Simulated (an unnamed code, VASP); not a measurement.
**Cr: VASP beside the unnamed code**

Contents of INCAR:

```
PREC     = Accurate       # precision mode
ENCUT    = 520            # plane-wave cutoff, eV
EDIFF    = 1E-6           # SCF threshold, eV
ISMEAR   = -1             # smearing method
SIGMA    = 0.1            # smearing width, eV
LREAL    = F              # projectors in reciprocal space
LASPH    = T              # aspherical terms in the spheres
NELM     = 100            # most SCF steps
ALGO     = Normal         # electronic algorithm
ISIF     = 2              # what is computed and relaxed
LWAVE    = F              # write WAVECAR
LCHARG   = F              # write CHGCAR
NBANDS   = 12             # bands
```

KPOINTS

```
regular mesh
0
Gamma
  26 26 26
```

POSCAR

```
Cr
1.0
   -1.3754050014      1.3754050014      1.3754050014
    1.3754050014     -1.3754050014      1.3754050014
    1.3754050014      1.3754050014     -1.3754050014
Cr
1
Direct
    0.0000000000      0.0000000000      0.0000000000
```

Input for the unnamed code:

```yaml
crystal:
  lattice:
    - [-1.3754050013, 1.3754050013, 1.3754050013]
    - [1.3754050013, -1.3754050013, 1.3754050013]
    - [1.3754050013, 1.3754050013, -1.3754050013]
  atoms:
    - { symbol: Cr, position: [0.0, 0.0, 0.0] }
hamiltonian:
  xc: lda
  pseudopotentials:
    kind: paw
    paw:
      Cr: "pseudopotentials/Cr.paw"
basis:
  ecutwfc: 420
  fft_grid_basis: typed
kpoints:
  mp_grid: { grid: [26, 26, 26], shift: [0, 0, 0] }
magnetization:
  spin_polarized: false
scf:
  occupations: { method: fermi_dirac, width: 0.1 }
output:
  stress: true
```

Alike in both runs: task single point; functional LDA; k mesh 26 × 26 × 26; occupations fermi-dirac, width 0.1 eV; no spin polarisation.

```csv
,VASP,unnamed code
version,VASP 6.6.1,unnamed code
potentials or method,"VASP PAW LDA potentials, release 64 (Cr_pv)","plane waves (420 eV) with PAW, scalar-relativistic"
plane-wave cutoff (eV),520,420
valence electrons in the cell,12,14
```

```tsv
	VASP	unnamed code	unnamed code less VASP
pressure (GPa)	13.6	13.4	-0.21
```

The two sets of potentials don't hold the same shells in valence. The unnamed code warned: «pseudo_functional_mismatch».

Caveats: the run has no spin polarisation. Spin polarisation is off, so any magnetic state and its effect on volume and gap are missing.
